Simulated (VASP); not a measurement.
# SnO2 in VASP: notebook

One slab, SnO2, is run at these levels: PBE; tasks: single point, molecular dynamics.

Program: VASP 6.6.1. These are calculated values, not measurements. Logs are shortened: lines on timing, memory, paths and dates and some standing lists are left out, and cuts for length are marked.

### Step 1. Starting point

The cell holds a slab with vacuum, 6 atoms: a = 4.749 Å, b = 3.175 Å, c = 16.860 Å, α = 90.00°, β = 90.00°, γ = 90.47°.

The cell was built by a generator and needn't be a form met in nature.

### Step 2. Single point, PBE

INCAR reads:

```
SYSTEM = SnO2
PREC     = Accurate       ! precision mode
ENCUT    = 520            ! plane-wave cutoff, eV
EDIFF    = 1E-6           ! SCF threshold, eV
ISMEAR   = -1             ! smearing method
SIGMA    = 0.05           ! smearing width, eV
LREAL    = .FALSE.        ! projectors in reciprocal space
LASPH    = .TRUE.         ! aspherical terms in the spheres
NELM     = 100            ! most SCF steps
ALGO     = Normal         ! electronic algorithm
ISIF     = 2              ! what is computed and relaxed
LWAVE    = .FALSE.        ! write WAVECAR
LCHARG   = .TRUE.         ! write CHGCAR
GGA      = PE             ! functional
LELF     = .TRUE.         ! ELF
LVHAR    = .TRUE.       
NBANDS   = 35             ! bands
```

KPOINTS reads:

```
regular mesh
0
G
  3 5 1
  0 0 0
```

POSCAR reads:

```
SnO2
1.0
    4.7489690000      0.0000000000      0.0000000000
   -0.0259000000      3.1752170000      0.0000000000
    0.0000000000      0.0000000000     16.8598400000
Sn O
2 4
Direct
    0.0279032400      0.0165491051      0.0275467027
    0.5007592299      0.4980717853      0.1765497775
    0.4077036985     -0.0711882054      0.0959751694
    0.7926633567      0.5061663502      0.0612021229
    0.7229021785      0.0306577472      0.2267244529
    0.1250365085      0.4914479861      0.2263546392
```

Potentials or basis: VASP PAW PBE potentials, release 64 (Sn_d, O).

On the command line:

```
$ cat potpaw_PBE.64/Sn_d/POTCAR potpaw_PBE.64/O/POTCAR > POTCAR
$ mpirun -np 1 vasp_std > vasp.out
```

OUTCAR:

```text
SYSTEM = SnO2
   PREC = Accurate
   ENCUT = 520
   EDIFF = 1E-6
   ISMEAR = -1
   LREAL = .FALSE.
   LASPH = .TRUE.
   NELM = 100
   ISIF = 2
   GGA = PE

 ion  position               nearest neighbor table
   1  0.028  0.017  0.028-   4 2.00   4 2.04   3 2.16   2 3.69   2 3.76
   2  0.501  0.498  0.177-   6 1.97   3 1.98   5 2.01   5 2.16   3 2.30   4 2.39   1 3.69   1 3.76

   3  0.408  0.929  0.096-   2 1.98   1 2.16   2 2.30
   4  0.793  0.506  0.061-   1 2.00   1 2.04   2 2.39
   5  0.723  0.031  0.227-   2 2.01   2 2.16
   6  0.125  0.491  0.226-   2 1.97

  Warning from LATTYP: Monoclinic adjustment (A1->A3, A2->A1, A3->A2)!
  LATTYP: Found a simple monoclinic cell.
 ALAT       =     3.1753226304
 B/A-ratio  =     5.3096462824
 C/A-ratio  =     1.4955862924
 COS(beta)  =    -0.0081566515

  Lattice vectors:

 A1 = (  -0.0259000000,   3.1752170000,   0.0000000000)
 A2 = (   0.0000000000,   0.0000000000,  16.8598400000)
 A3 = (   4.7489690000,   0.0000000000,   0.0000000000)

Analysis of symmetry for initial positions (statically):
=====================================================================
 Subroutine PRICEL returns:
 Original cell was already a primitive cell.

 Routine SETGRP: Setting up the symmetry group for a
 simple monoclinic supercell.

 Subroutine GETGRP returns: Found  1 space group operations
 (whereof  1 operations were pure point group operations)
 out of a pool of  4 trial point group operations.

The static configuration has the point symmetry C_1 .

Analysis of symmetry for dynamics (positions and initial velocities):
=====================================================================
 Subroutine PRICEL returns:
 Original cell was already a primitive cell.

 Routine SETGRP: Setting up the symmetry group for a
 simple monoclinic supercell.

 Subroutine GETGRP returns: Found  1 space group operations
 (whereof  1 operations were pure point group operations)
 out of a pool of  4 trial point group operations.

The dynamic configuration has the point symmetry C_1 .

 Subroutine INISYM returns: Found  1 space group operations
 (whereof  1 operations are pure point group operations),
 and found     1 'primitive' translations

[... 84 lines left out ...]
   NELM   =    100;   NELMIN=  2; NELMDL= -5     # of ELM steps
   EDIFF  = 0.1E-05   stopping-criterion for ELM
   LREAL  =      F    real-space projection
   EDIFFG = 0.1E-04   stopping-criterion for IOM
   NSW    =      0    number of steps for IOM
   IBRION =     -1    ionic relax: 0-MD 1-quasi-New 2-CG
   NFREE  =      0    steps in history (QN), initial steepest desc. (CG)
   ISIF   =      2    stress and relaxation
   ISYM   =      2    0-nonsym 1-usesym 2-fastsym
   POTIM  = 0.5000    time-step for ionic-motion
   TEBEG  =    0.0;   TEEND  =   0.0 temperature during run
   PSTRESS=    0.0 pullay stress
   NELECT =      52.0000    total number of electrons
   NUPDOWN=      -1.0000    fix difference up-down
   EMIN   =  10.00;   EMAX   =-10.00  energy-range for DOS
   EFERMI =   0.00;   METHOD = LEGACY
   ISMEAR =    -1;   SIGMA  =   0.05  broadening in eV -4-tet -1-fermi 0-gaus
   EFERMI_NEDOS =   21; number of points for ismear=-14 and -15
   IALGO  =     38    algorithm
   IMIX   =      4    mixing-type and parameters
     AMIX     =   0.40;   BMIX     =  1.00
     AMIX_MAG =   1.60;   BMIX_MAG =  1.00
  volume/ion in A,a.u.               =      42.37       285.94
  Fermi-wavevector in a.u.,A,eV,Ry     =   0.964570  1.822774 12.658804  0.930396
  Thomas-Fermi vector in A             =   2.094213
   LORBIT       =      0    0 simple, 1 ext, 2 COOP (PROOUT), +10 PAW based schemes
   GGA     = PE    functional components
   LHFCALC =     F    Hartree Fock is set to
   AEXX    =    0.0000 exact exchange contribution
   IVDW    =     0    specifies the selected vdW correction
   LEPSILON=     F    determine dielectric tensor
   LRPA    =     F    only Hartree local field effects (RPA)
 non-spin polarized calculation
  energy-cutoff  :      520.00
  volume of cell :      254.23
 maximum number of plane-waves:      6876
   NGX = 17   NGY = 11   NGZ = 63

 number of electron      51.9999998 magnetization

 Free energy of the ion-electron system (eV)
  ---------------------------------------------------
  ext. energy  EPLUGINS =         0.00000000
  ---------------------------------------------------
  free energy    TOTEN  =       -30.70649197 eV

  energy without entropy =      -30.65413819  energy(sigma->0) =      -30.68031508

 E-fermi :  -2.7631     XC(G=0):  -4.2127

 val. band max:       -2.7875511358   @ k =  -0.3333   0.4000   0.0000
 cond. band min:      -2.7630676366   @ k =   0.3333   0.0000   0.0000
 fundamental gap:      0.0244834993
 Fermi energy:        -2.7631224435

 k-point     1 :       0.0000    0.0000    0.0000
  band No.  band energies     occupation
      1     -24.1853      2.00000
      2     -23.7883      2.00000
      3     -23.7184      2.00000
      4     -23.6857      2.00000
      5     -23.6242      2.00000
      6     -23.4511      2.00000
[... 293 lines left out ...]
     34       5.9713      0.00000
     35       6.5118      0.00000

------------------------ aborting loop because EDIFF is reached ----------------------------------------

  FORCE on cell =-STRESS in cart. coord.  units (eV):
  Direction    XX          YY          ZZ          XY          YZ          ZX
  --------------------------------------------------------------------------------------
  -------------------------------------------------------------------------------------
  Total        0.8173302      4.5400597      0.5308069     -2.1717703     -1.6227735     -1.6351209
  in kB        5.1508861     28.6118508      3.3451911    -13.6866855    -10.2268595    -10.3046743
  external PRESSURE =      12.3693093 kB  Pullay stress =       0.0000000 kB

 VOLUME and BASIS-vectors are now :
 -----------------------------------------------------------------------------
  energy-cutoff  :      520.00
  volume of cell :      254.23
      direct lattice vectors                 reciprocal lattice vectors
     4.748969000  0.000000000  0.000000000     0.210572021  0.001717620  0.000000000
    -0.025900000  3.175217000  0.000000000     0.000000000  0.314939105  0.000000000
     0.000000000  0.000000000 16.859840000     0.000000000  0.000000000  0.059312544

 POSITION                                       TOTAL-FORCE (eV/Angst)
 -----------------------------------------------------------------------------------
      0.13208      0.05255      0.46443         1.087238     -0.634526      0.250941
      2.36519      1.58149      2.97660         1.567305     -0.647328      0.865530
      1.91212      2.94918      1.61813        -2.315676      2.151180     -1.147483
      3.75122      1.60719      1.03186         0.633116     -0.156928      0.082534
      3.43225      0.09735      3.82254        -0.577462     -0.612730     -0.415022
      0.58107      1.56045      3.81630        -0.394521     -0.099668      0.363501
 -----------------------------------------------------------------------------------
    total drift:                                0.000752      0.001155      0.002037

  FREE ENERGIE OF THE ION-ELECTRON SYSTEM (eV)
  ---------------------------------------------------
  free  energy   TOTEN  =       -30.7064919656 eV

  energy  without entropy=      -30.6541381940  energy(sigma->0) =      -30.68031508
```

OSZICAR:

```text
N       E                     dE             d eps       ncg     rms          rms(c)
DAV:   1     0.577748850080E+03    0.57775E+03   -0.23381E+04   568   0.155E+03
DAV:   2     0.632032464196E+02   -0.51455E+03   -0.49132E+03   707   0.399E+02
DAV:   3    -0.336556551961E+02   -0.96859E+02   -0.94836E+02   638   0.185E+02
[... 19 lines left out ...]
DAV:  23    -0.307064791191E+02   -0.10071E-04   -0.39532E-07   482   0.376E-03    0.787E-04
DAV:  24    -0.307064855493E+02   -0.64303E-05   -0.20645E-07   460   0.241E-03    0.502E-04
DAV:  25    -0.307064895662E+02   -0.40168E-05   -0.12321E-07   420   0.185E-03    0.197E-04
DAV:  26    -0.307064912317E+02   -0.16655E-05   -0.52862E-08   428   0.102E-03    0.135E-04
DAV:  27    -0.307064919656E+02   -0.73390E-06   -0.35128E-08   420   0.737E-04
   1 F= -.30706492E+02 E0= -.30680315E+02  d E =-.523538E-01
```

stdout:

```text
POSCAR found type information on POSCAR SnO
 POSCAR found :  2 types and       6 ions
 scaLAPACK will be used
 LDA part: xc-table for (Slater+PW92), standard interpolation
 POSCAR, INCAR and KPOINTS ok, starting setup
 FFT: planning ... GRIDC
 FFT: planning ... GRID_SOFT
 FFT: planning ... GRID
 WAVECAR not read
 entering main loop
```

Run time: 76 s. Hardware: 1 thread of Intel Xeon 6975P-C (Granite Rapids), shared host; peak memory 0.32 GiB.

Results:

- Free energy: -30.7065 eV
- Largest force: 3.363 eV/Å
- Band gap on the k mesh: none (metal or under the smearing width)

Forces in eV/Å, atoms in the order of the input:
```
Sn   1.087 -0.635  0.251
Sn   1.567 -0.647  0.866
O   -2.316  2.151 -1.147
O    0.633 -0.157  0.083
O   -0.577 -0.613 -0.415
O   -0.395 -0.100  0.364
```

Caveat: the k mesh is coarse (spacing up to 0.44 Å⁻¹), so the values aren't converged.

### Step 3. Single point, PBE

INCAR reads:

```
  PREC = Accurate
  ENCUT = 520
  EDIFF = 1E-7
  ISMEAR = -1
  SIGMA = 0.05
  LREAL = F
  LASPH = T
  NELM = 80
  ALGO = Normal
  ISIF = 2
  LWAVE = F
  LCHARG = F
  GGA = PE
  NBANDS = 35
```

KPOINTS reads:

```
regular mesh
0
Gamma
  3 5 1
```

POSCAR reads:

```
SnO2
1.0
    4.7489690000      0.0000000000      0.0000000000
   -0.0259000000      3.1752170000      0.0000000000
    0.0000000000      0.0000000000     16.8598400000
Sn O
2 4
Direct
    0.0409061251      0.0064061763      0.0247497604
    0.4871494498      0.5505264680      0.1815753886
    0.3795910797      0.1130606192      0.0817852957
    0.8011444334      0.5175706101      0.0247284672
    0.6886767810      0.0037329732      0.2158026411
    0.0975023786      0.5043541906      0.2098570924
```

Potentials or basis: VASP PAW PBE potentials, release 64 (Sn_d, O).

On the command line:

```
$ cat potpaw_PBE.64/Sn_d/POTCAR potpaw_PBE.64/O/POTCAR > POTCAR
$ mpirun -np 1 vasp_std > vasp.out
```

It took 82 s on 1 thread of Intel Xeon 6975P-C (Granite Rapids), shared host; peak memory 0.33 GiB.

The run converged. Its results:

| Quantity | Value |
| --- | --- |
| Free energy | -30.6254 eV |
| Largest force | 3.882 eV/Å |
| Band gap on the k mesh | 0.09 eV, indirect (least direct gap 0.14 eV) |

Forces on the atoms (eV/Å):
```
Sn   0.192  0.796 -0.013
Sn  -1.281 -3.519 -0.898
O    0.911 -0.312  0.573
O   -0.695 -0.608 -0.310
O    1.346  3.563  0.753
O   -0.473  0.079 -0.105
```

Levels at points of the mesh, in eV from the valence-band top:
```csv
k point,band 23,band 24,band 25,band 26,band 27,band 28,band 29,band 30
"(0.00, 0.00, 0.00)",-1.98,-0.76,-0.31,-0.06,0.25,2.18,3.05,4.24
```

Caveat: the k mesh is coarse (spacing up to 0.44 Å⁻¹), so the values aren't converged; spin-orbit coupling is left out, which moves the levels of the heavy elements. Expect the measured gap to be larger: semilocal functionals such as PBE lack the derivative discontinuity.

### Step 4. Single point, PBE

INCAR reads:

```
SYSTEM = SnO2
ALGO     = Fast           ! electronic algorithm
EDIFF    = 1E-6           ! SCF threshold, eV
ENCUT    = 520            ! plane-wave cutoff, eV
GGA      = PE             ! functional
ISIF     = 2              ! what is computed and relaxed
ISMEAR   = -1             ! smearing method
LASPH    = .True.         ! aspherical terms in the spheres
LCHARG   = .False.        ! write CHGCAR
LREAL    = .False.        ! projectors in reciprocal space
LWAVE    = .False.        ! write WAVECAR
NBANDS   = 35             ! bands
NELM     = 100            ! most SCF steps
PREC     = Accurate       ! precision mode
SIGMA    = 0.05           ! smearing width, eV
```

KPOINTS reads:

```
k-points
0
Gamma
  3 5 1
  0 0 0
```

POSCAR reads:

```
SnO2
1.0
    4.7489690000      0.0000000000      0.0000000000
   -0.0259000000      3.1752170000      0.0000000000
    0.0000000000      0.0000000000     16.8598400000
Sn O
2 4
Direct
    0.0340470130      0.0084636735      0.0266982961
    0.4755797337      0.6029502865      0.1859259637
    0.3877437306      0.1809249573      0.0848447553
    0.8315293631      0.4732111223     -0.0199810318
    0.6934442209      0.0866451017      0.2195370775
    0.0690775499      0.6207777295      0.1938001784
```

On the command line:

```
$ cat potpaw_PBE.64/Sn_d/POTCAR potpaw_PBE.64/O/POTCAR > POTCAR
$ mpirun -np 1 vasp_std > vasp.out
```

Wall time 87 s (1 thread of Intel Xeon 6975P-C (Granite Rapids), shared host); peak memory 0.33 GiB.

Results (log left out):

```
Free energy            : -31.2725 eV
Largest force          : 2.129 eV/Å
Band gap on the k mesh : 0.17 eV, direct
```

Forces in eV/Å, atoms in the order of the input:
```
Sn   0.295 -1.270  1.683
Sn  -0.220 -0.951 -0.139
O    0.106 -0.749 -1.066
O    0.664  1.659 -0.059
O   -0.674  1.113  0.425
O   -0.172  0.198 -0.844
```

Levels at points of the mesh, in eV from the valence-band top:
| k point | band 24 | band 25 | band 26 | band 27 | band 28 | band 29 |
| --- | --- | --- | --- | --- | --- | --- |
| (0.00, 0.00, 0.00) | -0.85 | -0.56 | -0.39 | 0.24 | 1.82 | 2.35 |

Caveat: the k mesh is coarse (spacing up to 0.44 Å⁻¹), so the values aren't converged; spin-orbit coupling is left out, which moves the levels of the heavy elements.

### Step 5. Molecular dynamics, PBE

INCAR reads:

```
SYSTEM = SnO2
PREC = Accurate
ENCUT = 520
EDIFF = 1E-5
ISMEAR = -1
SIGMA = 0.05
LREAL = .False.
LASPH = .True.
NELM = 100
ALGO = Fast
ISIF = 2
LWAVE = .False.
LCHARG = .False.
GGA = PE
IBRION = 0
NSW = 40
POTIM = 2.0
TEBEG = 1200.0
TEEND = 1200.0
ISYM = 0
NELMIN = 4
RANDOM_SEED = 576834 0 0
MDALGO = 3
LANGEVIN_GAMMA = 10 10
```

KPOINTS reads:

```
Automatic mesh
0
Gamma
  3 5 1
  0 0 0
```

POSCAR reads:

```
SnO2
1.0
    4.7489690000      0.0000000000      0.0000000000
   -0.0259000000      3.1752170000      0.0000000000
    0.0000000000      0.0000000000     16.8598400000
Sn O
2 4
Direct
    0.0076730000      0.0137820000      0.0299900000
    0.5115690000      0.4890050000      0.1703450000
    0.3499080000      0.0359670000      0.1161120000
    0.7899900000      0.4983070000      0.0826320000
    0.6892820000      0.0103140000      0.2247350000
    0.2121990000      0.5030500000      0.2520540000
```

On the command line:

```
$ cat potpaw_PBE.64/Sn_d/POTCAR potpaw_PBE.64/O/POTCAR > POTCAR
$ mpirun -np 1 vasp_std > vasp.out
```

Run time: 16 min. Hardware: 1 thread of Intel Xeon 6975P-C (Granite Rapids), shared host; peak memory 0.42 GiB.

The path:
```csv
step,potential energy change (eV),largest force (eV/Å),pressure (GPa),volume (Å³),temperature (K)
1,0.0000,6.1617,4.80,254.23,1615
2,-0.2422,5.1862,4.38,254.23,1925
3,-0.4716,4.0033,3.96,254.23,2267
4,-0.6604,2.6176,3.57,254.23,2670
5,-0.7577,2.2406,3.33,254.23,2691
6,-0.7429,2.8398,3.24,254.23,2524
7,-0.6477,3.3380,3.23,254.23,2298
8,-0.5239,3.5331,3.21,254.23,1937
9,-0.4315,3.9140,3.15,254.23,1618
10,-0.3932,4.3599,2.95,254.23,1517
11,-0.4312,4.4144,2.57,254.23,1689
12,-0.5338,4.0091,2.03,254.23,1869
13,-0.6606,3.3139,1.39,254.23,2039
14,-0.7841,2.4290,0.71,254.23,2180
15,-0.8678,1.6263,0.08,254.23,2151
16,-0.8930,1.7173,-0.39,254.23,2080
17,-0.8699,1.8199,-0.72,254.23,1816
18,-0.8363,1.8440,-0.82,254.23,1649
19,-0.7837,1.9484,-0.85,254.23,1637
20,-0.7192,2.0741,-0.77,254.23,1605
21,-0.6475,2.1325,-0.68,254.23,1593
22,-0.5738,2.4027,-0.54,254.23,1579
23,-0.4799,2.7517,-0.34,254.23,1485
24,-0.4056,2.8438,-0.18,254.23,1275
25,-0.3533,2.7426,-0.09,254.23,1141
26,-0.3037,2.5878,0.04,254.23,1073
27,-0.2657,2.3518,0.17,254.23,1022
28,-0.2322,2.0652,0.25,254.23,962
29,-0.2098,2.0451,0.36,254.23,894
30,-0.1875,2.4428,0.45,254.23,929
31,-0.1630,2.9186,0.61,254.23,874
32,-0.1611,3.1125,0.64,254.23,933
33,-0.1730,3.1733,0.68,254.23,1202
34,-0.2045,3.1331,0.64,254.23,1581
35,-0.2391,2.7255,0.50,254.23,2071
36,-0.2278,2.4844,0.39,254.23,2210
37,-0.1755,3.1074,0.28,254.23,2052
38,-0.0842,3.7602,0.18,254.23,1933
39,0.0070,4.2496,0.15,254.23,1751
40,0.0648,4.3743,0.05,254.23,1626
```

Caveat: the k mesh is coarse (spacing up to 0.44 Å⁻¹), so the values aren't converged.
